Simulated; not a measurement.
# Equation of state of tantalum, dhcp

Computed with an electronic-structure code, DFT, PBE, plane waves (420 eV) with PAW, scalar-relativistic.

The cell is scaled uniformly from the relaxed one, with fractional coordinates and shape fixed. Energies are extrapolated to zero smearing, pressures are those at the given smearing. Magnetic state: spin not included.

```tsv
V (Å³/atom)	E − E₀ (meV/atom)	P (GPa)
16.542	194.2	30.68
17.294	80.1	18.49
18.046	18.4	8.39
18.798	0.0	0.02
19.549	17.4	-6.90
20.301	64.6	-12.63
21.053	136.2	-17.35
```

**Question.** Fit a third-order Birch-Murnaghan equation.

**Answer.** V₀ = 18.78 Å³/atom, B₀ = 191 GPa, B₀′ = 3.7.

Cost: 7 timed runs behind this (PBE equation of state) took 6.9 to 11 s of wall time each (median 10 s), on one thread of Intel Xeon Platinum 8259CL (Skylake/Cascade Lake). Shared hosts; development build.
